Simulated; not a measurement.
What does this script print? It uses an electronic-structure code, Python API.

The script, `cs3bi.py`:
```python
"""Relaxed energies of Cs3Bi in several structure types."""

import warnings

import dft as az
import numpy as np
import pandas as pd
import spglib

params = {
    "max_iterations": 80,
    "functional": "r2scan",
    "k_spacing": 0.39,
    "occupations": "fermi_dirac",
    "width_ev": 0.05,
}


def reo3(first, second, a):
    return (
        az.Lattice.cubic(a)
        .space_group(221)
        .atom(first, (0, 0, 0))
        .atom(second, (0.5, 0, 0))
    )


def fe3al(a_site, b_site, a):
    return (
        az.Lattice.fcc(a)
        .space_group(225)
        .atom(a_site, (0, 0, 0))
        .atom(b_site, (0.5, 0.5, 0.5))
        .atom(b_site, (0.25, 0.25, 0.25))
        .primitive()
    )


def cu3au(A, B, a):
    return (
        az.Lattice.cubic(a)
        .space_group(221)
        .atom(A, (0, 0, 0))
        .atom(B, (0, 0.5, 0.5))
    )


def solve(name, crystal):
    calc = (
        crystal.calculation()
        .scf(max_iterations=params["max_iterations"])
        .basis(34 * az.Ry)
        .functional(params["functional"])
        .kpoints(spacing=params["k_spacing"])
        .occupations(params["occupations"], width=params["width_ev"])
        .stress()
        .band_table()
    )
    calc = calc.relax(force_tolerance=0.03, cell=True)
    return calc.run(threads=1, backend="cpu")

def relaxed_twice(name, crystal):
    # the second pass draws mesh and plane waves anew for the relaxed cell
    first = solve(name, crystal)
    again = az.Crystal(lattice=az.Lattice.of(first.lattice.cell_ang))
    for site in first.report["lattice"]["sites"]:
        again = again.atom(site["symbol"], site["position_frac"])
    return solve(name, again)


def pressure_gpa(outcome):
    return float(np.trace(outcome.report["stress_gpa"]) / 3)


def space_group(outcome):
    sites = outcome.report["lattice"]["sites"]
    kinds = sorted({site["symbol"] for site in sites})
    cell = (outcome.lattice.cell_ang, [site["position_frac"] for site in sites], [kinds.index(site["symbol"]) for site in sites])
    return spglib.get_spacegroup(cell, symprec=0.01)


def main() -> None:
    # a is a first guess in angstrom
    warnings.simplefilter("ignore", az.DeckWarning)

    phases = {}
    phases["ReO3"] = reo3("Bi", "Cs", 6.46)
    phases["Fe3Al"] = fe3al("Bi", "Cs", 9.39)
    phases["Cu3Au"] = cu3au("Bi", "Cs", 5.92)

    done = {}
    for name, crystal in phases.items():
        done[name] = relaxed_twice(name, crystal)
        print(f"{name}: {done[name].report['energy_sigma0_ev']:.4f} eV, {len(done[name].lattice.sites)} atoms")

    energy = {name: o.report["energy_sigma0_ev"] / len(o.lattice.sites) for name, o in done.items()}
    lowest = min(energy.values())
    rows = [(name, len(o.lattice.sites), 1000 * (energy[name] - lowest), pressure_gpa(o), space_group(o)) for name, o in done.items()]
    rows.sort(key=lambda row: row[2])
    print(pd.DataFrame(rows, columns=["phase", "atoms", "dE (meV/atom)", "P (GPa)", "space group"]).round(4).to_string(index=False))
    print("lowest in energy:", rows[0][0])


if __name__ == "__main__":
    main()
```

```console
$ python cs3bi.py
ReO3: -29469.9468 eV, 4 atoms
Fe3Al: -29470.7982 eV, 4 atoms
Cu3Au: -29470.1668 eV, 4 atoms
phase  atoms  dE (meV/atom)  P (GPa) space group
Fe3Al      4         0.0000   0.0007 Fm-3m (225)
Cu3Au      4       157.8534   0.0076 Pm-3m (221)
 ReO3      4       212.8693   0.0014 Pm-3m (221)
lowest in energy: Fe3Al
```

What to keep in mind:
- These settings explore the input space; cutoff and mesh may be short of convergence.
- The cutoff lies under the one recommended for these potentials.
- Under the recommended cutoff a pressure can be off by several GPa, even in sign.
- For the metals among these phases the mesh is modest: differences between phases can be off by up to 40 meV an atom.
- Pressure is positive in compression.
- Spin-orbit coupling, which matters for elements this heavy, is left out.
- The cells are built on prototypes, so most aren't the phase found in nature. Rows bear the name of their start, and a relaxation keeps or raises the symmetry. Differences under about 40 meV an atom lie within the error of mesh and functional.
- The script silences the warnings on its input, which a real study should read.
- Finished in 2.8 min on 1 thread of Arm Neoverse V2, on a shared host, peak memory 1.6 GiB.
